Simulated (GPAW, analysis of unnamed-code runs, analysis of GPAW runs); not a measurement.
# Charge-transition level of the Cr on the Ga site in GaAs (PBE) (GPAW), part 2 of 4

Aim: the charge-transition level of the Cr on the Ga site in GaAs, to be set beside the measurement. Set-up: PBE, plane waves 150 eV, 32-site cell, PBE lattice, k: the single point 1/4 1/4 1/4 then 2x2x2 shifted, dielectric constants 10.9 and 12.9 (handbook). The model is a cell of 32 host atoms with 1 Ga taken out and 1 Cr put in. The level is the Fermi energy at which two charge states have equal formation energy, after a correction for the images of the charge.

GPAW 26.7.0; PBE, plane waves 150 eV, 32-site cell, PBE lattice, k: the single point 1/4 1/4 1/4 then 2x2x2 shifted, dielectric constants 10.9 and 12.9 (handbook).

So far: Starting point; Relaxation, charge 0.

## 3. Single point, charge 0

The relaxed structure is kept, and the final numbers are taken at the final level and k-points.

This step: GPAW plane-wave PAW DFT, PBE; single point of a defect supercell.

run.py reads:

```python
import numpy as np
from ase.io import read, write
from ase.parallel import parprint, world
from gpaw import GPAW, PW

atoms = read('POSCAR')
magmoms = np.zeros(len(atoms))
magmoms[[6]] = 3 / 1
atoms.set_initial_magnetic_moments(magmoms)
calc = GPAW(mode=PW(150),
            xc='PBE',
            kpts={'size': (2, 2, 2), 'gamma': False},
            occupations={'name': 'fermi-dirac', 'width': 0.01, 'fixmagmom': True},
            nbands=75,
            convergence={'density': 1e-05, 'bands': 72},
            maxiter=150,
            symmetry={'point_group': False},
            txt='gpaw.txt')
atoms.calc = calc
energy = atoms.get_potential_energy()
forces = atoms.get_forces()
parprint(f'Energy: {energy:.6f} eV, largest force {np.linalg.norm(forces, axis=1).max():.4f} eV/A')
calc.write('gs.gpw')
write('final.xyz', atoms)
parprint('Moments:', atoms.get_magnetic_moments().round(3))
for s in range(calc.get_number_of_spins()):
    parprint('Levels (eV), spin', s, calc.get_eigenvalues(kpt=0, spin=s)[-16:].round(3))
field = calc.get_electrostatic_potential()
if world.rank == 0:
    np.save('potential.npy', field)
field = calc.get_pseudo_density()
if world.rank == 0:
    np.save('density.npy', field)
field = calc.get_pseudo_density(spin=0) - calc.get_pseudo_density(spin=1)
if world.rank == 0:
    np.save('spin.npy', field)
```

POSCAR reads:

```
Ga Cr Ga As
 1.0000000000000000
    -5.7641435116698663    5.7641435116698521   -5.7641435116698503
     5.7641435116698725    5.7641435116698574    5.7641435116698645
     5.7641435116698778   -5.7641435116698574   -5.7641435116698645
 Ga  Cr  Ga  As 
   6   1   9  16
Direct
 -0.0008546837860692 -0.0039945119259062 -0.0033825615133499
 -0.0009602944459648  0.2467671280425711  0.7448749508591181
[... 3 atom lines left out ...]
  0.2490398360300610  0.2534291446842905  0.4940945986570219
  0.2494279786908868  0.5007111618849821  0.2491503893149863
  0.2489771458837683  0.7446069734923390  0.0025221726299086
[... 1 atom line left out ...]
  0.4986641413734172  0.2455484344091163  0.2464526199120360
[... 1 atom line left out ...]
  0.5002997425656693  0.7542798051779332  0.7536417407382555
[... 1 atom line left out ...]
  0.7580037461166971  0.2549483495726282  0.0047572497014498
[... 1 atom line left out ...]
  0.7406479915631435  0.7464346448503941  0.4964148557729186
[... 2 atom lines left out ...]
  0.0073328457062921  0.5091296320187938  0.2586340445864632
[... 2 atom lines left out ...]
  0.2489326041405794  0.2493935997758573  0.2403496898012951
  0.2490511881068906  0.4905027588705763 -0.0024770210823331
[... 4 atom lines left out ...]
  0.4913568536706170  0.7513795460212777  0.5009622815868197
[... 3 atom lines left out ...]
  0.7450351038806636  0.7486963746240557  0.2480671737449097
```

The run is started by

```console
> OMP_NUM_THREADS=1 mpirun -n 4 gpaw python run.py > stdout
```

What it wrote:

```text
__  _  _
 | _ |_)|_||  |
 |__||  | ||/\| - 26.7.0

Input parameters:
  mode=PW(ecut=150.0),
  convergence={'density': 1e-05, 'bands': 72},
  kpts=MonkhorstPack(size=(2, 2, 2), gamma=False),
  maxiter=150,
  nbands=75,
  occupations=Occupations(name='fermi-dirac', width=0.01, fixmagmom=True),
  symmetry=Symmetry(point_group=False),
  xc=XC(name='PBE')

Diagonalizing LCAO Hamiltonian
Converting LCAO to pw mode

                               Ga As

                                     Ga
                           As
                        Ga
                             As As
                             Cr
                 Ga As         Ga As
                    Ga   As        Ga  As
                      Ga             Ga
             As            As As
                            Ga
                  As            As
               Ga            Ga  Ga
                       As
                     Ga
                         As As
                          Ga

Atoms  # Å, Bohr magnetons
|    | symbol |         x |         y |         z |    initial magnetic moments |
|----|--------|-----------|-----------|-----------|-----------------------------|
|  0 |     Ga | -0.037596 | -0.008454 |  0.001399 | ( 0.0000,  0.0000,  0.0000) |
|  1 |     Ga |  5.721503 | -2.876700 | -2.865630 | ( 0.0000,  0.0000,  0.0000) |
|  2 |     Ga |  5.803867 | -0.008263 |  0.013093 | ( 0.0000,  0.0000,  0.0000) |
|  3 |     Ga |  5.806880 |  2.870960 |  2.898618 | ( 0.0000,  0.0000,  0.0000) |
|  4 |     Ga |  2.884805 | -2.883367 | -5.755913 | ( 0.0000,  0.0000,  0.0000) |
|  5 |     Ga |  2.873333 |  0.048271 | -2.822732 | ( 0.0000,  0.0000,  0.0000) |
|  6 |     Cr |  2.884571 |  2.887771 |  0.012294 | ( 0.0000,  0.0000,  3.0000) |
|  7 |     Ga |  2.871420 |  5.712623 |  2.842343 | ( 0.0000,  0.0000,  0.0000) |
|  8 |     Ga |  0.047009 |  0.005802 | -5.764671 | ( 0.0000,  0.0000,  0.0000) |
|  9 |     Ga | -0.038407 |  2.869160 | -2.879584 | ( 0.0000,  0.0000,  0.0000) |
| 10 |     Ga | -0.044086 |  5.769376 |  0.015386 | ( 0.0000,  0.0000,  0.0000) |
| 11 |     Ga |  5.808077 |  2.887477 | -2.880122 | ( 0.0000,  0.0000,  0.0000) |
| 12 |     Ga | -2.880847 |  2.877177 | -5.755372 | ( 0.0000,  0.0000,  0.0000) |
| 13 |     Ga | -2.872262 |  5.811380 | -2.927105 | ( 0.0000,  0.0000,  0.0000) |
| 14 |     Ga |  2.883274 |  2.880518 | -5.755346 | ( 0.0000,  0.0000,  0.0000) |
| 15 |     Ga |  2.894762 |  5.710351 | -2.828051 | ( 0.0000,  0.0000,  0.0000) |
| 16 |     As |  4.296070 | -4.344500 | -4.297042 | ( 0.0000,  0.0000,  0.0000) |
| 17 |     As |  4.313911 | -1.424085 | -1.408159 | ( 0.0000,  0.0000,  0.0000) |
| 18 |     As |  4.383232 |  1.486160 |  1.401625 | ( 0.0000,  0.0000,  0.0000) |
| 19 |     As |  4.315925 |  4.297549 |  4.311869 | ( 0.0000,  0.0000,  0.0000) |
| 20 |     As |  1.472520 | -1.424950 | -4.294595 | ( 0.0000,  0.0000,  0.0000) |
| 21 |     As |  1.388067 |  1.487014 | -1.382753 | ( 0.0000,  0.0000,  0.0000) |
| 22 |     As |  1.377484 |  4.277173 |  1.406039 | ( 0.0000,  0.0000,  0.0000) |
| 23 |     As |  7.235929 |  1.420619 | -1.450727 | ( 0.0000,  0.0000,  0.0000) |
| 24 |     As | -1.446820 |  1.416832 | -4.339842 | ( 0.0000,  0.0000,  0.0000) |
| 25 |     As | -1.469199 |  4.339740 | -1.453864 | ( 0.0000,  0.0000,  0.0000) |
| 26 |     As |  4.315055 |  1.464123 | -4.293111 | ( 0.0000,  0.0000,  0.0000) |
| 27 |     As |  4.386427 |  4.275692 | -1.388810 | ( 0.0000,  0.0000,  0.0000) |
| 28 |     As | -4.314399 |  4.339506 | -4.339765 | ( 0.0000,  0.0000,  0.0000) |
| 29 |     As |  1.451399 |  1.464964 | -7.218393 | ( 0.0000,  0.0000,  0.0000) |
| 30 |     As |  1.447527 |  4.296878 | -4.296392 | ( 0.0000,  0.0000,  0.0000) |
| 31 |     As |  1.450999 |  7.180188 | -1.408791 | ( 0.0000,  0.0000,  0.0000) |

Unit cell  # Å
| periodic |         x |         y |         z |  lengths |     angles |
|----------|-----------|-----------|-----------|----------|------------|
|      yes | -5.764144 |  5.764144 | -5.764144 | 9.983789 | 109.471221 |
|      yes |  5.764144 |  5.764144 |  5.764144 | 9.983789 | 109.471221 |
|      yes |  5.764144 | -5.764144 | -5.764144 | 9.983789 | 109.471221 |

Number of symmetries: 1
Symmetry operations  # r_c * U_cc + t_c -> r_c
|   | kind |            matrix            |
|---|------|------------------------------|
| 0 |  E   |  1, 0, 0,  0, 1, 0,  0, 0, 1 |

BZ-sampling:
  Number of BZ points: 8
  Number of IBZ points: 4

  Monkhorst-Pack size: [2, 2, 2]
  Monkhorst-Pack shift: [0, 0, 0]

K-points  # in reciprocal-cell coordinates
|   |                                coordinates |     weight |
|---|--------------------------------------------|------------|
| 0 | (  0.25000000,  -0.25000000,  -0.25000000) | 0.25000000 |
| 1 | (  0.25000000,  -0.25000000,   0.25000000) | 0.25000000 |
| 2 | (  0.25000000,   0.25000000,  -0.25000000) | 0.25000000 |
| 3 | (  0.25000000,   0.25000000,   0.25000000) | 0.25000000 |

Plane wave coefficients: 3216
Cutoff: 150.0 eV

Spin-components: 2 (collinear spins)
Bands:           75
Projectors:      161
Spin-degeneracy: 1
Datatype:        complex128

Density:
  Valence electrons: 131.0
  Components: 2
  Grid points: [30 30 30]
  Charge: 0.0  # |e|

Potential:
[...]
|   3d |  5.000 |      -2.913 |    1.111 |
    |    s |        |      23.205 |    1.164 |
    |    p |        |      26.223 |    1.217 |
    |    d |        |      24.299 |    1.111 |

    Using partial waves for Cr as LCAO basis

  As:
    name:    Arsenic
    Z:       33.0
    valence: 5
    core:    28
    charge:  0.0  # [|e|]
    compensation charges:
      type: gauss
      rc: 0.33  # [Å]
      lmax: 2
    cutoffs:
      filter: 1.87  # [Å]
      core: 2.96  # [Å]
    projectors
    | kind |    occ | energy [eV] | rcut [Å] |
    |------|--------|-------------|----------|
    |   4s |  2.000 |     -14.487 |    1.058 |
    |   4p |  3.000 |      -5.196 |    1.058 |
    |    s |        |      12.725 |    1.058 |
    |    p |        |      22.016 |    1.058 |
    |    d |        |       0.000 |    1.058 |

    Using partial waves for As as LCAO basis

Reference energy: -1805900.027986  # eV

eigensolver:
  PPCG
  Converge bands: 72
  niter=2

density mixing:
  MSR1-Mixer
  Pratt-step length: 0.05
  Maximum mixing coefficient: 0.75
  Old densities: 10
  SVD Regularization: 0.005
  Good broyden scale: 1.0
  Trust region scale: 1.0
  Backstep threshold: 4.0
  History deletion threshold: 6.0
  Fourier metric: weight=20.0, sigma=0.015

occupation numbers:
  Fixed magnetic moment: 3.000
  Fermi-Dirac:
    width: 0.0100  # eV

poisson solver:
  ecut: 1200.0  # eV

xc functional:
  name: PBE with 2 nearest neighbor stencil

convergence criteria:
- Maximum integral of absolute [dens]ity change: 1e-05 electrons / valence electron
- Maximum [total energy] change in last 3 cyles: 0.0005 eV / valence electron
- Maximum integral of absolute [eigenst]ate change: 4e-08 eV^2 / valence electron
maximum number of iterations: 150

SCF iterations
|iter     | |      energy | eigst |  dens |  magmom |
|---------|-|-------------|-------|-------|---------|
|iter:   1| | -133.439172 | -0.53 |       |  +2.9875|
|iter:   2| | -132.800699 | -1.76 | -0.86 |  +2.9881|
|iter:   3| | -132.469563 | -1.80 | -0.90 |  +2.9930|
|iter:   4| | -132.049321 | -1.24 | -1.12 |  +2.9971|
|iter:   5| | -131.822747 | -2.01 | -1.50 |  +2.9987|
|iter:   6| | -131.858181 | -2.75 | -1.83 |  +2.9998|
|iter:   7| | -131.846955c| -2.77 | -2.18 |  +3.0000|
|iter:   8| | -131.846451c| -3.33 | -2.59 |  +3.0000|
|iter:   9| | -131.846730c| -3.68 | -3.02 |  +3.0000|
|iter:  10| | -131.846822c| -4.13 | -3.28 |  +3.0000|
|iter:  11| | -131.846855c| -4.41 | -3.48 |  +3.0000|
|iter:  12| | -131.846868c| -4.75 | -3.83 |  +3.0000|
|iter:  13| | -131.846867c| -4.97 | -4.19 |  +3.0000|
|iter:  14| | -131.846866c| -5.32 | -4.46 |  +3.0000|
|iter:  15| | -131.846866c| -5.55 | -4.97 |  +3.0000|
|iter:  16| | -131.846866c| -5.87 | -5.33c|  +3.0000|
|iter:  17| | -131.846866c| -6.06 | -5.70c|  +3.0000|
|iter:  18| | -131.846866c| -6.35 | -5.95c|  +3.0000|
|iter:  19| | -131.846866c| -6.53 | -6.34c|  +3.0000|
|iter:  20| | -131.846866c| -6.80 | -6.65c|  +3.0000|
|iter:  21| | -131.846866c| -6.96 | -7.02c|  +3.0000|
|iter:  22| | -131.846866c| -7.21 | -7.31c|  +3.0000|
|iter:  23| | -131.846866c| -7.30 | -7.58c|  +3.0000|
|iter:  24| | -131.846866c| -7.51c| -7.85c|  +3.0000|

Converged in 24 steps
Energy contributions relative to reference atoms: (reference = -1805900.027986)

Energy contributions:
  Kinetic:         293.470906
  Coulomb:        -266.242490
  Zero:              1.453362
  External:          0.000000
  Xc:             -160.526911
  Entropy:          -0.003466
  Spinorbit:         0.000000
  ----------------------------
  Free energy:    -131.848599
  Extrapolated:   -131.846866

dipole moment: (-96.822912, 96.727136, -96.077934)  # |e|*Ang

Total magnetic moment: (0.000000, 0.000000, 3.000000)

Local magnetic moments
|        x |        y |         z |
|----------|----------|-----------|
| 0.000000 | 0.000000 |  0.005029 |  # Ga   0
| 0.000000 | 0.000000 |  0.004979 |  # Ga   1
| 0.000000 | 0.000000 |  0.005106 |  # Ga   2
| 0.000000 | 0.000000 |  0.004995 |  # Ga   3
| 0.000000 | 0.000000 |  0.001207 |  # Ga   4
| 0.000000 | 0.000000 |  0.005142 |  # Ga   5
| 0.000000 | 0.000000 |  2.985256 |  # Cr   6
| 0.000000 | 0.000000 |  0.005030 |  # Ga   7
| 0.000000 | 0.000000 |  0.004949 |  # Ga   8
| 0.000000 | 0.000000 |  0.005048 |  # Ga   9
[...]
Fermi levels: 4.522, 3.968
Eigenvalues  # (at kpt = [0.250, -0.250, -0.250])
| band index |      eig [eV] | occ [0-1] |      eig [eV] | occ [0-1] |
|------------|---------------|-----------|---------------|-----------|
|          0 |        -7.704 |     1.000 |        -7.716 |     1.000 |
|        ... |               |           |               |           |
|         58 |         3.170 |     1.000 |         3.199 |     1.000 |
|         59 |         3.210 |     1.000 |         3.252 |     1.000 |
|         60 |         3.210 |     1.000 |         3.280 |     1.000 |
|         61 |         3.265 |     1.000 |         3.281 |     1.000 |
|         62 |         3.404 |     1.000 |         3.682 |     1.000 |
|         63 |         3.585 |     1.000 |         3.683 |     1.000 |
|         64 |         3.586 |     1.000 |         5.620 |     0.000 |
|         65 |         3.661 |     1.000 |         5.751 |     0.000 |
|         66 |         4.250 |     1.000 |         5.962 |     0.000 |
|         67 |         4.695 |     0.000 |         5.963 |     0.000 |
|         68 |         4.698 |     0.000 |         5.973 |     0.000 |
|         69 |         5.985 |     0.000 |         6.146 |     0.000 |
|         70 |         6.354 |     0.000 |         6.394 |     0.000 |
|         71 |         6.355 |     0.000 |         6.468 |     0.000 |
|         72 |         6.362 |     0.000 |         6.469 |     0.000 |
|        ... |               |           |               |           |
|         74 |         6.617 |     0.000 |         6.944 |     0.000 |

No gap
No difference between direct/indirect transitions

Forces  # eV/Ang
|        x |        y |        z |
|----------|----------|----------|
[...]
| -0.18776 |  0.11186 | -0.09344 |  # As  27
| -0.01495 |  0.01573 |  0.02281 |  # As  28
| -0.01685 | -0.03317 | -0.02348 |  # As  29
| -0.01819 |  0.02438 |  0.02065 |  # As  30
| -0.02256 | -0.02125 | -0.02867 |  # As  31

# Writing to gs.gpw (mode='')
```

The run converged, but on settings that a careful run would not use, so its numbers are not the defect's.

(Continued in part 3 of 4.)

[Logs are printed without paths, hosts, clocks, repeated set-up lines and the standing remarks that a program may print on its own settings, such as how far it seeks lower states.]

[Hosts, paths, dates, database ids (printed as entryN), source tags and the programs' standing remarks are cut or masked in the printed files.]

[For some hosts the program warned that the k-mesh of the response run may be too coarse for force constants and the static dielectric constant; such warnings are not shown here.]
